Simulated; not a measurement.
## KPmO₂ (NaFeO2-type structure)

Computed with an electronic-structure code (plane waves, PAW, 600 eV cutoff): PBEsol, scalar-relativistic, collinear spin, Γ-centred 10×10×10 mesh, 0.05 eV Gaussian smearing. The datasets are the program's generated set soft_2.

```cif
data_structure
_symmetry_space_group_name_H-M 'P 1'
_symmetry_Int_Tables_number 1
_cell_length_a 6.4632
_cell_length_b 6.4632
_cell_length_c 6.4632
_cell_angle_alpha 31.973
_cell_angle_beta 31.973
_cell_angle_gamma 31.973
_cell_volume 67.26
loop_
_atom_site_label
_atom_site_type_symbol
_atom_site_fract_x
_atom_site_fract_y
_atom_site_fract_z
_atom_site_occupancy
K1 K 0.50000 0.50000 0.50000 1
Pm1 Pm 0.00000 0.00000 0.00000 1
O1 O 0.27055 0.27055 0.27055 1
O2 O 0.72945 0.72945 0.72945 1
```

The cell came from substitution into a structure type; whether the compound takes it is for experiment to say.

Magnetic state: ferromagnetic, site spin moments Pm 3.90; O -0.06 μB.

Cell and atoms are those of this level's equilibrium.

Path: Γ–T–H2 | H0–L–Γ–S0 | S2–F–Γ, with Γ = (0.000, 0.000, 0.000), T = (0.500, 0.500, 0.500), H2 = (0.815, 0.185, 0.500), H0 = (0.500, -0.185, 0.185), L = (0.500, 0.000, 0.000), S0 = (0.343, -0.343, 0.000), S2 = (0.657, 0.000, 0.343), F = (0.500, 0.000, 0.500) in reciprocal vectors of the calculation's cell.

**Question.** Is it a metal or an insulator, and if it has a gap, where are the band edges on this path?

**Answer.** An insulator with a gap of 0.19 eV on the path, the valence band topping at F and the conduction band bottoming between T and H2; the smallest direct gap is 0.22 eV.

Bands as a text map, energy in eV from the Fermi level (dashes), each leg drawn with the same width, + spin up, o spin down, # both:
```
  2.57 |oooo#ooooooooooooooooo###oooooooo#oooooooo#ooooooo#o#oo
  2.25 |oo##ooooooooooooooooooooooooo#ooooooooooooo#ooooo#ooo#o
  1.93 |##         ooooooooooooooooo  ##+  ooooooooo##oo#ooo  #
  1.61 |                                              ++       
  1.29 |                                                       
  0.96 |                                                       
  0.64 |+++++++++++++        ++++++++++++++++      ++++++++++++
  0.32 |+++++++++++++++++++++     ++++++++++++++++++     ++++++
  0.00 |-----------++++++++++++++++--------+++-++++++++++++----
 -0.32 |+++++++++++++++++++++++++++++++++++++++++++++++++++++++
 -0.64 |+++++++++++++++++++++++++++++++++++++++++++++++++++++++
 -0.96 |                                                       
 -1.29 |                                                       
 -1.61 |                                                       
 -1.93 |                                                       
 -2.25 |              ooooo                 ooooooo   ooo      
 -2.57 |###ooooooo####+++++##############o####+++++#########oo#
 -2.89 |####+++++################# +######+##+######+    #++###
 -3.21 |    ##  #   +############ ##+     #++##########+  oo+  
 -3.54 |      ##   #######o o######o       ###########oo###+   
 -3.86 |      oo######   +##+     +###   ###+o+++#o   +#+ +##  
 -4.18 |##########+        +##ooo####+###o# #+    +#     o#+###
 -4.50 |####+                 +++    ####+          ##oo#+   ##
 -4.82 |                                              ++       
 -5.14 |                                                       
 -5.46 |                                                       
 -5.79 |                                                       
 -6.11 |                                                       
        Γ      T      HH       L       Γ       SS      F      Γ
```

Formal charges K⁺, Pm³⁺, O²⁻ leave Pm³⁺ with an open 4f⁴ shell. A part-filled shell gives a gap only if something splits it: here exchange and the crystal field leave a filled sub-band, and the gap is 0.19 eV.

Semilocal functionals without a U place occupied f levels too high and empty ones too low, so gaps that touch them come out too small. Spin–orbit coupling, which matters for such heavy elements, is left out. Site moments are of spin, integrated over atomic spheres. Only parallel moments were tried, so the real magnetic order may be another.

A lower state of the open shells can't be excluded, and forces and pressures are less sure for it.

Cost: the PBEsol single point behind this (4 atoms in its input) took 71 s (wall time) on 4 threads (processor not recorded). The program was a development build.
